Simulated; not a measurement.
# NiO: one geometry, two states

An SCF can end in more than one state. Here NiO, a borrowed structure type, volume estimated, is run from each state found earlier: which lies lowest, and what else changes?

Computed, not measured: unnamed code, DFT, a composed functional ({exchange: slater, correlation: pbe}), with U = 6.15 eV and J = 0.98 eV on Ni d, plane waves, PAW.

## (1) The cell

The structure is cubic, space group Fm-3m (No. 225). The conventional cell has a = 3.822 Å, b = 3.822 Å, c = 3.822 Å, α = 90.00°, β = 90.00°, γ = 90.00°. Ni (site symmetry m-3m) has 6 O at 1.91 Å as nearest neighbours. O (site symmetry m-3m) has 6 Ni at 1.91 Å as nearest neighbours.

As a file:

```cif
data_structure
_symmetry_space_group_name_H-M 'P 1'
_symmetry_Int_Tables_number 1
_cell_length_a 5.4057
_cell_length_b 2.7029
_cell_length_c 2.7029
_cell_angle_alpha 60.000
_cell_angle_beta 60.000
_cell_angle_gamma 60.000
_cell_volume 27.92
loop_
_atom_site_label
_atom_site_type_symbol
_atom_site_fract_x
_atom_site_fract_y
_atom_site_fract_z
_atom_site_occupancy
Ni1 Ni 0.00000 0.00000 0.00000 1
Ni2 Ni 0.50000 0.00000 0.00000 1
O1 O 0.25000 0.50000 0.50000 1
O2 O 0.75000 0.50000 0.50000 1
```

The states: A, Ni1 up, Ni2 up (collinear spin); B, Ni1 up, Ni2 down (collinear spin). Each run reads its own saved solution as saved_state.

## (2) Run from state A

Input file input.yaml:

```yaml
crystal:
  lattice:
    - [0.0, 3.82244, 3.82244]
    - [1.91122, 0.0, 1.91122]
    - [1.91122, 1.91122, 0.0]
  atoms:
    - { symbol: Ni, position: [0.0, 0.0, 0.0], spin: 2.0 }
    - { symbol: Ni, position: [0.5, 0.0, 0.0], spin: 2.0 }
    - { symbol: O, position: [0.25, 0.5, 0.5] }
    - { symbol: O, position: [0.75, 0.5, 0.5] }
  symmetry: { detect: false, time_reversal: true }
kpoints:
  mp_grid: { grid: [4, 8, 8], shift: [0.0, 0.0, 0.0] }
magnetization:
  spin_polarized: true
scf:
  occupations: { method: fermi_dirac }
  lower_state_search: "off"
  max_iter: 200
hamiltonian:
  pseudopotentials: { kind: paw }
  xc: { exchange: slater, correlation: pbe }
  hubbard:
    projectors: all-electron-ortho-atomic
    sites: [{ species: Ni, l: d, u: 6.15, j: 0.98 }]
basis:
  ecutwfc: 420
  fft_grid_basis: typed
output:
  forces: true
  stress: true
  eigenvalues: true
  bader: true
  populations: true
  elf: true
  write_potential: true
  volumetric_format: npy
  dos:
    e_range: [-12, 8]
    de: 0.05
    projected: { site_lists: { Ni: [Ni], O: [O] } }
checkpoint:
  read: saved_state
```

Output:

```text
Warning: checkpoint.read: basis.xc_grid differs: saved 1, current 2 (points along each axis for each point of the dense box; where the key is left out runs that use forces, runs that use the stress, dielectric runs by a finite field, finite-displacement phonons, runs of phonons.displacement_patterns under a GGA or a meta-GGA, phonons by method: dfpt, dielectric runs by the response, runs on support functions, runs on PAW files under a meta-GGA or a hybrid on one, runs at kind: all_electron or under a hybrid on a GGA, runs under a text's formulas of a gradient, and runs on PAW files that evaluate rPW86 or Becke's exchange or LYP's correlation can take a finer level, which can go by the root key accuracy; a number is taken as typed: the saved number, typed, holds this deck to the state's level, where the deck is accepted there); the SCF iterates at this deck's level from the saved density; a trajectory continued from that state goes on on another energy surface; basis.xc_grid: 1, typed and accepted, keeps it on the saved one
Warning: RAYON_NUM_THREADS=1 ignored (pool sized by the plan → 1); use --threads N
Ni: projections on atomic orbitals take those of the free atom [Ne] 3s2 3p6 3d8 4s2, of charge +0.00 (hamiltonian.pseudopotentials.projection_atoms); the dataset's partial waves leave at most 1.6e-6 of an orbital's norm unspanned inside its sphere
O: projections on atomic orbitals take those of the free atom [He] 2s2 2p4, of charge +0.00 (hamiltonian.pseudopotentials.projection_atoms); the dataset's partial waves leave at most 1.9e-8 of an orbital's norm unspanned inside its sphere
Engine: dft, aarch64-unknown-linux-gnu
Pseudopotentials: kind: paw
Pseudopotential: Ni, paw, valence charge 18, recommended cutoff 420 eV (normal), Ni.paw
Pseudopotential: O, paw, valence charge 6, recommended cutoff 420 eV (normal), O.paw
Functional definition: unnamed
  exchange = slater_x
  correlation = pbe_c
Crystal: 4 atoms, lattice volume = 27.925 Å³
Basis set: ecut = 420 eV, 555 PW (Γ), exchange–correlation on 80×40×40 points (8 copies of the dense FFT grid, shifted against one another)
Bands: 32, of which v1, the nominal top of the filled ones, is band 24 counted from 1 (23 counted from 0)
Symmetry: 1 space group operations
k-points: 132 of 256 (time reversal used)
Non-local potential: Ni, projectors of the file, l = 0: 3, l = 1: 2, l = 2: 3, l = 3: 1
Non-local potential: O, projectors of the file, l = 0: 2, l = 1: 2, l = 2: 1
PAW form: soft (Blöchl's): semilocal exchange-correlation on the pseudo side does not see the compensation charge
PAW frozen core: Ni, regenerated for the run's functional, and the local potential with it (the file was generated under x = pbe(κ = 0.804, μ = 0.2195149727645171), c = pbe(β = 0.06672455060314922))
PAW frozen core: O, regenerated for the run's functional, and the local potential with it (the file was generated under x = pbe(κ = 0.804, μ = 0.2195149727645171), c = pbe(β = 0.06672455060314922))
PAW one-centre angular grid: Ni, 590 points (default); XC on 64 Gauss nodes
PAW one-centre angular grid: O, 110 points (default); XC on 64 Gauss nodes
Initial density: read from a saved state, or passed on in memory by an earlier SCF of this step, an earlier step, the calling program or the single point that the run made first
Starting moments: Σ|m| = 4 μB on 2 of 4 sites; this step starts from the density that it was given
Initial wavefunctions: pseudopotential atomic-orbital guess
Functional: x = slater, c = pbe(β = 0.06672455060314922)
iter 1 solved again at ethr=9.96e-5 eV; its pass at ethr=3.10e-3 eV (dr2=4.78e-2 eV) is discarded
SCF iter   1: F=—  HF=-12575.233353 eV  |F-HF|=—  |Δ(HF+E_count)|=         —  Δρ=5.78e-2 (↑6.66e-3 ↓5.78e-2)  dr2=4.79e-2  dr2_m=2.37e-1  M=3.994 μB ∫|m|=4.005 μB  β_m=0.30  ethr=9.96e-5  ⟨swp⟩=1.2  Hψ=41090  notcnv=0
preconditioner: auto → none  [insulator: Δε(μ)=0.468 eV  Ē_g=16.874 eV  σ=0.100 eV  W_gap=0.80  n_scr=16 (ndim 8)  ℏωp=39.7 eV  f_vac=0.000  D(μ)=0.05/eV (n_scr^D=0)  ε∞_Penn≈6.5]
SCF iter   2: F=—  HF=-12575.259826 eV  |F-HF|=—  |Δ(HF+E_count)|=   2.65e-2  Δρ=4.03e-2 (↑4.63e-3 ↓4.03e-2)  dr2=2.31e-2  dr2_m=1.16e-1  M=3.994 μB ∫|m|=4.005 μB  β_m=0.30  ethr=9.96e-5  ⟨swp⟩=2.0  Hψ=11560  notcnv=0
SCF iter   3: F=—  HF=-12575.188393 eV  |F-HF|=—  |Δ(HF+E_count)|=   7.14e-2  Δρ=1.77e-2 (↑1.34e-2 ↓1.77e-2)  dr2=5.75e-4  dr2_m=6.15e-2  M=3.994 μB ∫|m|=4.006 μB  β_m=1.00  ethr=4.82e-5  ⟨swp⟩=2.0  Hψ=14255  notcnv=0
SCF iter   4: F=—  HF=-12575.228987 eV  |F-HF|=—  |Δ(HF+E_count)|=   4.06e-2  Δρ=2.96e-4 (↑2.75e-4 ↓2.96e-4)  dr2=1.66e-5  dr2_m=6.46e-6  M=3.993 μB ∫|m|=4.006 μB  β_m=0.30  ethr=1.20e-6  ⟨swp⟩=2.0  Hψ=14810  notcnv=0
SCF iter   5: F=—  HF=-12575.228978 eV  |F-HF|=—  |Δ(HF+E_count)|=   9.44e-6  Δρ=1.86e-4 (↑1.67e-4 ↓1.86e-4)  dr2=5.42e-6  dr2_m=3.78e-6  M=3.993 μB ∫|m|=4.006 μB  β_m=0.30  ethr=3.46e-8  ⟨swp⟩=2.5  Hψ=14686  notcnv=0
Mixer restart at iter 5: flushing history
spin-set hold released at iteration 5 (site moments contracting): the magnetisation degrees of freedom join the quasi-Newton model from the next iteration; the mixer history was flushed
SCF iter   6: F=—  HF=-12575.228977 eV  |F-HF|=—  |Δ(HF+E_count)|=   9.65e-7  Δρ=1.49e-4 (↑1.14e-4 ↓1.49e-4)  dr2=2.25e-6  dr2_m=2.47e-6  M=3.993 μB ∫|m|=4.006 μB  β_m=0.65  ethr=1.13e-8  ⟨swp⟩=1.0  Hψ=8448  notcnv=0
SCF iter   7: F=—  HF=-12575.228978 eV  |F-HF|=—  |Δ(HF+E_count)|=   9.94e-7  Δρ=7.89e-5 (↑7.89e-5 ↓7.28e-5)  dr2=4.00e-6  dr2_m=4.20e-8  M=3.993 μB ∫|m|=4.006 μB  β_m=0.50  ethr=4.69e-9  ⟨swp⟩=2.0  Hψ=14553  notcnv=0
SCF iter   8: F=—  HF=-12575.228977 eV  |F-HF|=—  |Δ(HF+E_count)|=   1.06e-6  Δρ=2.55e-5 (↑1.00e-5 ↓2.55e-5)  dr2=1.04e-7  dr2_m=6.59e-8  M=3.993 μB ∫|m|=4.006 μB  β_m=0.70  ethr=4.69e-9  ⟨swp⟩=2.3  Hψ=12823  notcnv=0
SCF iter   9: F=-12575.228977 eV  HF=-12575.228977 eV  |F-HF|=3.70e-9  |Δ(HF+E_count)|=   4.06e-8  Δρ=4.67e-6 (↑3.73e-6 ↓4.67e-6)  dr2=4.03e-9  dr2_m=1.94e-9  M=3.993 μB ∫|m|=4.006 μB  ethr=2.08e-10  ⟨swp⟩=7.8  Hψ=50243  notcnv=0
SCF 1 converged in 9 iterations: F = -12575.228977 eV  dr2 = 4.03e-9
SCF converged after 9 iterations
Magnetization: 3.9933 μB (25.9967 up, 22.0033 down)
Absolute magnetization: 4.0044 μB (∫|ρ↑−ρ↓|, with the PAW one-centre terms)
Spin contamination: 0.0036 ħ² per cell (⟨S²⟩ above its minimum at these occupations)
Per-site moments (μB) at R_I (Å): [(1.6194970519056875, 0.78837825), (1.6194969313941052, 0.7883782500000001), (0.2827988692897197, 0.7883782500000001), (0.2827988735494108, 0.78837825)]
Free energy (F): -12575.228977 eV
Harris-Foulkes:  -12575.228977 eV  (|F-HF|=3.70e-9)
Internal energy: -12575.226268 eV  (E = F + TS)
E sigma→0 (E₀):  -12575.227622 eV
Entropy (-TS):   -0.002709 eV (-0.677 meV/atom)
Fermi energy:    20.507374 eV
--- Per-component energies (eV) ---
  E_band       = -448.821112
  E_kinetic    = 922.324876
  E_local      = -7038.349412  (includes V_loc(G=0)·N_el)
  E_nonlocal   = 1393.909122
  E_hartree    = 2911.106593
  E_xc         = -309.332717
  E_vxc        = -404.124393  (∫ρ·V_xc dr)
  E_hubbard    = 1.170140  (on-site DFT+U / exact-exchange correction)
  E_vhub       = -40.745212  (the Hubbard potential's part of the band-sum identity)
  E_paw        = -3352.631441  (= ΣΔE_a)
  E_vpaw       = -1104.048952  (= ΣTr[D̂ρ^β])
  E_aug_tail   = 0.005330  (compensation charges beyond the density's cutoff)
  E_ewald      = -7104.561891
  E_core_change = 1.133132  (= ΣΔE_core)
  E_smearing   = -0.002709  (= −TS)
  E_closure    = -0.000000  (closes the sum)
  Σ components = -12575.228977   (vs F -12575.228977, Δ=0.00e0)
--- DFT+U+J on-site energies (Liechtenstein; fll double counting; per corrected site; eV) ---
  site 0 (l=d): U=6.1500  J=0.9800  Tr N=8.3338  E_int=174.943983  E_dc=174.358913  E_U=0.585070
  site 1 (l=d): U=6.1500  J=0.9800  Tr N=8.3338  E_int=174.943993  E_dc=174.358923  E_U=0.585070
--- Forces (eV/Å), atoms counted from 1 ---
  atom   1  Ni    -0.00000009     0.00000003     0.00000015
  atom   2  Ni     0.00000008    -0.00000009    -0.00000001
  atom   3  O     -0.00000030     0.00000027     0.00000027
  atom   4  O      0.00000031    -0.00000026    -0.00000031
  max |Σ_I F_I| component: 1.05e-7 eV/Å
--- Stress (GPa, compression-positive) ---
       73.210053      -0.000295      -0.000276
        0.000120      73.210071       0.000038
        0.000142       0.000040      73.210071
  P = ⅓ Tr σ = 73.2101 GPa (732.101 kbar)
--- Band table (eV; the first three rows and the last of 264) ---
  k-point 0 ↑: bands = ["-84.1008", "-84.0907", "-44.9408", "-44.8501", "-44.8501", "-44.8376", "-44.8376", "-44.8376", "-2.4661", "0.1077", "8.6560", "10.5830", "10.5831", "13.2109", "13.2109", "14.2262", "14.2262", "14.2262", "15.3893", "15.3895", "16.6580", "16.6580", "16.6580", "16.8637", "20.2224", "20.2225", "23.6092", "25.9460", "33.0717", "35.5772", "35.5772", "37.8004"]
  k-point 1 ↑: bands = ["-84.0990", "-84.0896", "-44.9345", "-44.8593", "-44.8539", "-44.8529", "-44.8394", "-44.8394", "-2.1705", "-0.0068", "9.0890", "10.7055", "10.8297", "12.6259", "12.6259", "13.4953", "14.3190", "14.3190", "15.1525", "15.4328", "16.2866", "16.7575", "17.4310", "17.4310", "19.4068", "19.6136", "24.6315", "27.1933", "32.7064", "34.3920", "35.8446", "36.3198"]
  k-point 2 ↑: bands = ["-84.0951", "-84.0877", "-44.9221", "-44.8896", "-44.8777", "-44.8629", "-44.8439", "-44.8439", "-1.3721", "-0.2431", "10.0482", "11.1895", "11.5050", "11.5534", "11.6037", "11.6038", "14.6660", "14.7229", "14.7230", "15.5307", "16.2480", "16.5463", "17.8643", "18.1354", "18.7572", "18.7572", "26.2068", "29.2411", "31.7218", "33.0985", "33.4254", "37.9984"]
  k-point 131 ↓: bands = ["-81.9828", "-81.9828", "-42.8873", "-42.8873", "-42.8383", "-42.8383", "-42.8221", "-42.8221", "0.6871", "0.6871", "10.5946", "10.5946", "12.6621", "12.6621", "14.3251", "14.3251", "16.0971", "16.0971", "16.9726", "16.9726", "17.3437", "17.3437", "22.8455", "22.8455", "23.1419", "23.1419", "29.7458", "29.7458", "32.2748", "32.2748", "33.5718", "33.5718"]
Occupation matrices written to <dir>
--- Löwdin populations: 4 sites ---
  site symbol       q [e]    m [muB]
     0     Ni     16.8731     1.5935
     1     Ni     16.8731     1.5935
     2      O      6.9890     0.3978
     3      O      6.9890     0.3978
  spilling = 0.005748 (of n_electrons = 48.000000)
--- Bader charges: 4 sites ---
  site symbol  charge [e]  shift [e]    m [muB]
     0     Ni      1.2046     0.0134     1.6803
     1     Ni      1.2046     0.0134     1.6803
     2      O     -1.2046     0.0134     0.3164
     3      O     -1.2046     0.0134     0.3164
  estimated error of the sums over rays = 4.0e-4 e
```

It took 65 s on 1 thread of an Arm CPU, shared host; peak memory 0.5 GiB.

## (3) State A: levels and charges

States per cell by energy window, from dos.tsv and pdos.tsv (tetrahedra; eV from the Fermi level):

| from | to | total | up | down | Ni d | O p |
| --- | --- | --- | --- | --- | --- | --- |
| -8.0 | -7.0 | 1.66 | 0.53 | 1.13 | 1.02 | 0.59 |
| -7.0 | -6.0 | 2.30 | 0.56 | 1.74 | 1.25 | 1.00 |
| -6.0 | -5.0 | 4.01 | 2.97 | 1.04 | 3.22 | 0.67 |
| -5.0 | -4.0 | 2.68 | 1.26 | 1.42 | 2.06 | 0.56 |
| -4.0 | -3.0 | 5.71 | 2.62 | 3.08 | 3.74 | 1.75 |
| -3.0 | -2.0 | 2.39 | 1.20 | 1.19 | 1.11 | 1.18 |
| -2.0 | -1.0 | 1.00 | 1.00 | 0.00 | 0.31 | 0.66 |
| -1.0 | 0.0 | 0.42 | 0.42 | 0.00 | 0.12 | 0.29 |
| 0.0 | 1.0 | 0.18 | 0.00 | 0.18 | 0.16 | 0.01 |
| 1.0 | 2.0 | 1.19 | 0.00 | 1.19 | 1.02 | 0.10 |
| 2.0 | 3.0 | 1.52 | 0.00 | 1.52 | 1.17 | 0.22 |
| 3.0 | 4.0 | 1.11 | 0.01 | 1.11 | 0.76 | 0.30 |

Gathered by element (positive charge: electrons given up): Löwdin charges also hold the electrons that the projection spills.

| element | atoms | Bader charge (e) | Bader volume (Å³) | Löwdin charge (e) | Bader moment, size (μB) |
| --- | --- | --- | --- | --- | --- |
| Ni | 2 | +1.20 | 6.7 | +1.13 | 1.68 |
| O | 2 | -1.20 | 7.3 | -0.99 | 0.32 |

The Löwdin projection spills 0.6 % of the electrons and depends on the orbitals chosen; where it disagrees with Bader's partition, neither is an observable.

Occupation eigenvalues of the Hubbard shells:

| atom | shell | spin | eigenvalues |
| --- | --- | --- | --- |
| Ni1 | d | up | 1.00 1.00 1.00 1.00 1.00 |
| Ni1 | d | down | 0.19 0.19 0.99 0.99 0.99 |
| Ni2 | d | up | 1.00 1.00 1.00 1.00 1.00 |
| Ni2 | d | down | 0.19 0.19 0.99 0.99 0.99 |

The main site moments: Ni1 up, Ni2 up.

[end of part 1 of 2]
